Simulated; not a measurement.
Put RhPb in P-6m2 (No. 187): Rh on 1a; Pb on 1d. The guess for RhPb was made by a generator: close-packed layers stacked AB (elements of the layers in order: Rh Pb).

Theory: DFT PBE, scalar-relativistic, plane waves, PAW. Cutoff 420 eV, Γ-centred mesh, Gaussian smearing, no spin polarisation.

Energies over the elements count from the elements' standard structures at the same level, with no fitted energy shifts.

Question: Predict the relaxed structure.

Answer:

Space group P-6m2 (No. 187). a = 3.410 Å, b = 3.410 Å, c = 4.019 Å, α = 90.00°, β = 90.00°, γ = 120.00°
| atom | site | symmetry | x | y | z |
| --- | --- | --- | --- | --- | --- |
| Rh | 1a | -6m2 | 0.0000 | 0.0000 | 0.0000 |
| Pb | 1d | -6m2 | 0.3333 | 0.6667 | 0.5000 |

It has the tungsten carbide type. Around Rh lie 6 Pb at 2.81 Å; Pb is surrounded by 6 Rh at 2.81 Å. Another local minimum with the same sites may exist.

Question: Where does its energy lie, and is it a metal?

Answer: The energy over the elements is +0.13 eV/atom and the gap on the 18×18×14 mesh of the 2-atom cell is 0 eV (a metal). It can't be a ground state, since the elements alone are lower.

The last run used Gaussian smearing of 0.10 eV. Spin–orbit coupling, which can matter for Pb, is left out. Symmetry constrained the relaxation, so the result can be a saddle point.

Wall time of the runs with 2 atoms in the input, where recorded: PBE single point (2 runs), 3.9 to 16 s each; PBE cell relaxation (2 runs), 60 s to 5.8 min each. They ran on one thread of Intel Xeon at 2.5 GHz (Skylake/Cascade Lake). The times give a sense of scale, and aren't a controlled comparison. The hosts were shared with other jobs. The program was a development build.
